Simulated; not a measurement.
The calculation used an electronic-structure code, DFT PBE, scalar-relativistic, plane waves, PAW, and for the lanthanide a 4f-in-core norm-conserving potential. Settings: cutoff 690 eV, Γ-centred meshes spaced at most about 0.3 Å⁻¹, and about 0.25 Å⁻¹ or finer for metals (2π included), Gaussian smearing. No spin polarisation.

These are static total energies at zero pressure.

Two forms of HoAl₃Br were relaxed alike.

A.

```
Ho Al Br
1.0
     2.96072    1.70937    5.04852
    -2.96072    1.70937    5.04852
     0.00000   -3.41874    5.04852
Ho Al Br
1 3 1
Direct
  0.50000 0.50000 0.50000
  0.00000 0.00000 0.50000
  0.50000 0.00000 0.00000
  0.00000 0.50000 0.00000
  0.00000 0.00000 0.00000
```

B.

```
Ho Al Br
1.0
     3.88377    0.00000    0.00000
     0.00000    3.88377    0.00000
     0.00000    0.00000    7.71898
Ho Al Br
1 3 1
Cartesian
  0.0000 0.0000 1.5630
  1.9419 0.0000 6.8123
  0.0000 1.9419 6.8123
  0.0000 0.0000 4.8422
  1.9419 1.9419 2.6238
```

Question: Which would you expect to be lower, and how large is the difference?

Answer: B is lower, by 0.43 eV/atom. A has space group R-3m (No. 166), 30.7 Å³/atom and no gap on its mesh; B has space group P4mm (No. 99), 23.3 Å³/atom and no gap. Counting Al or Ho atoms around Br (for each partner element, those within 1.25 times its shortest distance or 1.15 times the sum of covalent radii, where it is the nearest in units of that sum or under 1.3; the shortest distance is added where it exceeds 1.18 times the sum of covalent radii), A has Br 6 from 3.0 Å and B has Br 4. The denser one is the lower, and pressure would at first widen the difference. Both come from invented guesses.

Cells relaxed within their symmetry can be saddle points.

The lanthanide is trivalent by construction, without f bands, f moments or other valences.
